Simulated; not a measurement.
**Trial structures of Ti₃Br: starts and ends**

The calculation used an electronic-structure code, DFT PBE, scalar-relativistic, plane waves, PAW. All cells share a 420 eV cutoff and Γ-centred k meshes spaced at most about 0.3 Å⁻¹ (about 0.25 or finer for metals, 2π included). Collinear spin in cells that started with moments and kept them past the coarse steps, no spin elsewhere.

Each guess was relaxed in cell and atoms at zero pressure, within the symmetry of its start. Temperature and zero-point effects are left out. Coordination counts Ti atoms around Br (those within 1.25 times the shortest such distance or 1.15 times the sum of covalent radii; a plus sign parts nearer from farther groups).

| guess | made from | start group | V start (Å³/atom) | end group | V end (Å³/atom) | coordination at the end | gap on mesh (eV) | E over the lowest end (meV/atom) |
| --- | --- | --- | --- | --- | --- | --- | --- | --- |
| 1 | Nb3Os type | Pm-3n | 20.4 | Pm-3n | 16.9 | Br 12 | 0 | 196 |
| 2 | CrFe3 type | Fm-3m | 20.1 | Fm-3m (BiF3 (D0_3)) | 17.4 | Br 8+6 | 0 | 481 |
| 3 | MnNi3 type | Pm-3m | 20.8 | ? | ? | ? | ? | ? |
| 4 | MnFe3 type | P4/mmm | 18.9 | P4/mmm | 18.8 | Br 8 | 0 | 0 |

Guess 3 as it starts:

```cif
data_structure
_symmetry_space_group_name_H-M 'P 1'
_symmetry_Int_Tables_number 1
_cell_length_a 4.3631
_cell_length_b 4.3631
_cell_length_c 4.3631
_cell_angle_alpha 90.000
_cell_angle_beta 90.000
_cell_angle_gamma 90.000
_cell_volume 83.06
loop_
_atom_site_label
_atom_site_type_symbol
_atom_site_fract_x
_atom_site_fract_y
_atom_site_fract_z
_atom_site_occupancy
Ti1 Ti 0.00000 0.50000 0.50000 1
Ti2 Ti 0.50000 0.00000 0.50000 1
Ti3 Ti 0.50000 0.50000 0.00000 1
Br1 Br 0.00000 0.00000 0.00000 1
```

Problem. Predict the end of this guess and its energy over the lowest end.

Solution. It ends in space group Pm-3m (No. 221), with a = 4.084 Å, 17.0 Å³/atom and no gap. It lies 0.32 eV/atom over the lowest end, above guess 1 and below guess 2. Counting Ti atoms around Br, this end has Br 12 and the lowest (guess 4) has Br 8.

```
Ti Br
1.0
     4.08409    0.00000    0.00000
     0.00000    4.08409    0.00000
     0.00000    0.00000    4.08409
Ti Br
3 1
Cartesian
  0.0000 2.0420 2.0420
  2.0420 0.0000 2.0420
  2.0420 2.0420 0.0000
  0.0000 0.0000 0.0000
```

Energies over the elements count from the elements' standard structures at the same level, with no fitted energy shifts. The references include crystalline Br.

Problem. Is the lowest end bound against the elements?

Solution. Too close to call: its formation energy is −0.01 eV/atom. The formation energy is too near zero to say whether this cell lies below the elements.

In P4/mmm, Pm-3m an odd number of electrons in the primitive cell allows no gap without spin; a larger cell or a magnetic state could open one. The reference form of Br is held partly by dispersion forces, which this level lacks. Cells relaxed within their symmetry can be saddle points; a later kick test found a lower structure for Ti3Br Fm-3m. A lower structure may well exist outside this small set. Some candidate types were left out of the draw beforehand, so a known form may be missing.

Time and hardware: 4 of the runs behind this (PBE cell relaxation; inputs of 4 to 8 atoms) needed 5 to 36 s of wall time each, on one thread of AMD EPYC 9R45 (Zen 5). Launch command: `dft run input.yaml --threads 1 --pin off --max-ram 2560MiB --backend cpu --events-out ev --progress --plain --runs-dir out`. The hosts were shared, and the program was a development build.
